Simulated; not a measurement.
All numbers below come from an electronic-structure code, DFT PBE, scalar-relativistic, plane waves, PAW. Settings: cutoff 420 eV, Γ-centred meshes spaced at most about 0.3 Å⁻¹, and about 0.25 Å⁻¹ or finer for metals (2π included), Gaussian smearing. No spin polarisation.

Each guess is relaxed in cell and atoms at zero pressure, on a coarse mesh first where it starts far from rest and then on a converged one. The steps can't lower the symmetry of the start, but it can rise. Energies are static (0 K, no zero-point motion).

Two unrelaxed guesses for TaAl₃N₄:

A.

```cif
data_structure
_symmetry_space_group_name_H-M 'P4/mmm'
_symmetry_Int_Tables_number 123
_cell_length_a 3.3333
_cell_length_b 3.3333
_cell_length_c 9.4281
_cell_angle_alpha 90.000
_cell_angle_beta 90.000
_cell_angle_gamma 90.000
_cell_volume 104.76
loop_
_atom_site_label
_atom_site_type_symbol
_atom_site_symmetry_multiplicity
_atom_site_Wyckoff_symbol
_atom_site_fract_x
_atom_site_fract_y
_atom_site_fract_z
_atom_site_occupancy
Ta1 Ta 1 d 0.50000 0.50000 0.50000 1
Al1 Al 2 g 0.00000 0.00000 0.25000 1
Al2 Al 1 c 0.50000 0.50000 0.00000 1
N1 N 1 a 0.00000 0.00000 0.00000 1
N2 N 2 h 0.50000 0.50000 0.25000 1
N3 N 1 b 0.00000 0.00000 0.50000 1
```

B.

```cif
data_structure
_symmetry_space_group_name_H-M 'P-3m1'
_symmetry_Int_Tables_number 164
_cell_length_a 3.3467
_cell_length_b 3.3467
_cell_length_c 10.7999
_cell_angle_alpha 90.000
_cell_angle_beta 90.000
_cell_angle_gamma 120.000
_cell_volume 104.76
loop_
_atom_site_label
_atom_site_type_symbol
_atom_site_symmetry_multiplicity
_atom_site_Wyckoff_symbol
_atom_site_fract_x
_atom_site_fract_y
_atom_site_fract_z
_atom_site_occupancy
Ta1 Ta 1 a 0.00000 0.00000 0.00000 1
Al1 Al 1 b 0.00000 0.00000 0.50000 1
Al2 Al 2 c 0.00000 0.00000 0.25000 1
N1 N 2 d 0.33333 0.66667 0.12500 1
N2 N 2 d 0.33333 0.66667 0.62500 1
```

Question: Where do they end, and which end is lower?

Answer: B ends lower, by 35 meV/atom. A: P4/mmm at 13.1 Å³/atom → P4/mmm at 9.3 Å³/atom; B: P-3m1 at 13.1 Å³/atom → P-3m1 at 9.2 Å³/atom. Counting N atoms around Al and Ta (those within 1.25 times the shortest such distance or 1.15 times the sum of covalent radii), the end of A and the end of B both have Ta 6, Al 6. End of A. Conventional cell: a = 2.960 Å, c = 8.489 Å. Ta has 4 N at 2.09 Å, 2 N at 2.26 Å, 4 Ta at 2.96 Å and 8 Al at 3.06 Å; Al on a site of symmetry 4mm is surrounded by 5 N at 2.01–2.09 Å, 1 N at 2.23 Å, 8 Al at 2.90–2.96 Å and 4 Ta at 3.06 Å; N on a site of symmetry 4/mmm has 6 Al at 2.01–2.09 Å; 3 more sites not described. End of B. Conventional cell: a = 2.878 Å, c = 10.275 Å. Ta is surrounded by 6 N at 2.25 Å, 2 Al at 2.69 Å and 6 Ta at 2.88 Å; around Al on a site of symmetry -3m lie 6 N at 2.06 Å; N on its first site is surrounded by 3 Al at 2.03 Å and 3 Ta at 2.25 Å; 2 more sites not described.

Ends held by symmetry can be saddle points. These runs have no spin–orbit coupling, which can matter for Ta.
